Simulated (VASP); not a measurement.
A run of VASP 6.6.1 is set up as follows.

The input INCAR:

```
ALGO = Normal ; EDIFF = 1E-6
ENCUT = 520 ; GGA = PE
ISIF = 2 ; ISMEAR = 0
LASPH = T ; LCHARG = F
LREAL = F ; LWAVE = F
NBANDS = 28 ; NELM = 100
PREC = Accurate ; SIGMA = 0.1
```

File KPOINTS:

```
k-points
0
Gamma
  6 6 4
```

Contents of POSCAR:

```
Pd
1.0
    2.1051807153     -3.5678909111      0.0000000000
    2.1051807153      3.5678909111      0.0000000000
    0.0000000000      0.0000000000      4.2159619292
Pd
4
Direct
    0.1525000000      0.8475000000      0.0785000000
    0.6525000000      0.3475000000      0.4215000000
    0.8475000000      0.1525000000      0.9215000000
    0.3475000000      0.6525000000      0.5785000000
```

Potentials or basis: VASP PAW PBE potentials, release 64 (Pd).

Launch:

```bash
$ cat potpaw_PBE.64/Pd/POTCAR > POTCAR
$ mpirun -np 1 vasp_std > vasp.out
```

Question: Predict the pressure.

Answer: 31.2 GPa.

Question: What does it give for the band gap on the k mesh?

Answer: None (metal or under the smearing width).

Question: What does it give for the largest force?

Answer: 1.409 eV/Å.

Stress tensor (GPa, compression positive):
```
24.43  0.00  0.00
 0.00 44.70  0.00
 0.00  0.00 24.59
```

Caveat: the k mesh is coarse (spacing up to 0.37 Å⁻¹), so the values aren't converged; the pressure on the cell as given is tens of GPa; forces of over 1 eV/Å show positions far from the minimum, so gaps and moduli don't describe the material at rest.

The PBE single point behind this (4 atoms in its input) took 17 s on one MPI rank of Intel Xeon 6975P-C (Granite Rapids). The host was shared, so the time is rough.
